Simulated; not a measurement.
## Al2InSb3: stable or not

The cell was found from a structure generator's guess, not taken from experiment.

Theory: DFT PBE, scalar-relativistic, plane waves, PAW. Cutoff 420 eV, Γ-centred 12×12×4 mesh (6-atom cell), Gaussian smearing of 0.02 eV, no spin polarisation.

Space group P3m1 (No. 156). a = 4.493 Å, b = 4.493 Å, c = 11.027 Å, α = 90.00°, β = 90.00°, γ = 120.00°
```json
{"atom": "Al", "site": "1b", "symmetry": "3m.", "x": "0.3333", "y": "0.6667", "z": "0.4111"}
{"atom": "Al", "site": "1c", "symmetry": "3m.", "x": "0.6667", "y": "0.3333", "z": "0.0882"}
{"atom": "In", "site": "1a", "symmetry": "3m.", "x": "0.0000", "y": "0.0000", "z": "0.7517"}
{"atom": "Sb", "site": "1a", "symmetry": "3m.", "x": "0.0000", "y": "0.0000", "z": "0.0111"}
{"atom": "Sb", "site": "1b", "symmetry": "3m.", "x": "0.3333", "y": "0.6667", "z": "0.6545"}
{"atom": "Sb", "site": "1c", "symmetry": "3m.", "x": "0.6667", "y": "0.3333", "z": "0.3333"}
```

The zero of energy is the elements' standard structures at the same level; no fitted shifts are applied.

Q: These tests were run: energy against the elements; random kick, then relaxation without symmetry; phonons on a 2×2×1 q mesh; elastic tensor. What do they show?

A:

| test | result |
| --- | --- |
| energy against the elements | −0.142 eV/atom |
| random kick, then relaxation without symmetry | returns |
| phonons on a 2×2×1 q mesh | no imaginary mode on the mesh |
| elastic tensor | least eigenvalue 18 GPa |

It fails none of these tests. Whether a mixture of other phases lies lower isn't tested here.

These runs have no spin–orbit coupling, which can matter for Sb. The kick test ran on a coarse mesh. The run for the phonons used a 12×12×4 k mesh. The run for the elastic tensor used a 12×12×4 k mesh.

Wall times, where recorded: PBE single point (6 atoms), 2.5 s; PBE cell relaxation (6 atoms), 29 s; PBE elastic-constant run (6 atoms), 19 min; PBE phonon run, 24 min. They ran on 4 threads of Arm Neoverse V2. Launch command: `dft run input.yaml --threads 4 --pin off --max-ram 8192MiB --backend cpu --events-out ev --progress --plain --runs-dir out`. Each time covers all that its run computed. The hosts were shared, so the times are rough. The program was a development build.
